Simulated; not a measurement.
CrTe2 as a 2H monolayer, relaxed with r2SCAN in a PAW code. The sheet's in-plane cell has a = 3.486 Å, b = 3.486 Å (γ = 120.0°), and its outermost atoms lie 3.37 Å apart along the normal. Cr has 6 Te at 2.63 Å; Te has 3 Cr at 2.63 Å.

The axes x, y and z are those of this cell:
```xyz
3
Lattice="3.4864 0.0000 0.0000 -1.7432 3.0193 0.0000 0.0000 0.0000 31.0454" Properties=species:S:1:pos:R:3 pbc="T T F"
Cr    0.0000    2.0129    9.0000
Te    1.7432    1.0064   10.6851
Te    1.7432    1.0064    7.3149
```
Periodic in the plane only; c spans the vacuum.

Unstrained: PBE gives a direct gap of 0.518 eV at K. The r2SCAN gap is direct at K: 0.557 eV. With HSE06 the gap is 0.922 eV and direct, at K. Meshes: PBE 12×12×1, r2SCAN 12×12×1, HSE06 6×6×1. Strains are changes of length per length, and xy shears are angles. After each strain the atoms were relaxed again with r2SCAN within the symmetry that the strain leaves, so tilts or polar shifts that break it weren't tested; points keep the names that they have in the unstrained zone. These are computed values for a spin-unpolarised cell that may be hypothetical; none is a measurement.

Problem. Apply uniaxial -1.0 % along x, other directions held. How far does the gap move, against the unstrained cell?

Solution. PBE: the gap goes from 0.518 to 0.534 eV (+0.016 eV); the edges go from K to (0.328, 0.336, 0). r2SCAN: the gap goes from 0.557 to 0.572 eV (+0.015 eV); the edges go from K to (0.328, 0.336, 0). HSE06: the gap goes from 0.922 to 0.955 eV (+0.033 eV). The r2SCAN energy rises by 0.9 meV an atom.

Problem. Apply in-plane biaxial -0.5 %. How far does the gap move, against the unstrained cell?

Solution. PBE: the gap goes from 0.518 to 0.534 eV (+0.016 eV). r2SCAN: the gap goes from 0.557 to 0.573 eV (+0.016 eV). HSE06: the gap goes from 0.922 to 0.952 eV (+0.030 eV). The r2SCAN energy rises by 0.6 meV an atom.

Problem. Estimate what in-plane biaxial -1.0 % does to the gap.

Solution. PBE: the gap goes from 0.518 to 0.551 eV (+0.033 eV). r2SCAN: the gap goes from 0.557 to 0.590 eV (+0.033 eV). HSE06: the gap goes from 0.922 to 0.984 eV (+0.062 eV). The r2SCAN energy rises by 2.3 meV an atom.

Problem. Estimate what xy shear, engineering strain (angle) +1.0 % does to the gap.

Solution. PBE: the gap goes from 0.518 to 0.518 eV (0.000 eV); the edges go from K to (1/3, 0.328, 0). r2SCAN: the gap goes from 0.557 to 0.557 eV (0.000 eV); the edges go from K to (1/3, 0.328, 0). The r2SCAN energy rises by 0.3 meV an atom.

Spin-orbit coupling is left out, which matters wherever the heavy atoms make up the band edges.

Where an edge lies off the special points, it is a point of the mesh or the k point where a search put PBE's edge or least direct gap, reused for the other functionals, whose own edges may lie a little apart.

Coordinates of k points refer to the reciprocal vectors of the primitive cell of the runs.

The meshes of the hybrids are coarse, so their gaps aren't converged to the digits shown.

For some runs the program warns that the potential is rough where the density is thin, which bears on empty states near the vacuum.

Wall-clock times with 3 atoms in the input: PBE single point (5 runs), 5.4 to 20 s each; r2SCAN single point (5 runs), 13 to 48 s each; HSE06 single point (4 runs), 89 s to 3.8 min each. They ran on 4 threads of Arm Neoverse V1. Launch command: `dft run input.yaml --threads 4 --pin off --max-ram 5529MiB --backend cpu --events-out ev --progress --plain --runs-dir out`. This isn't a like-for-like benchmark. The hosts were shared, and the program was a development build.
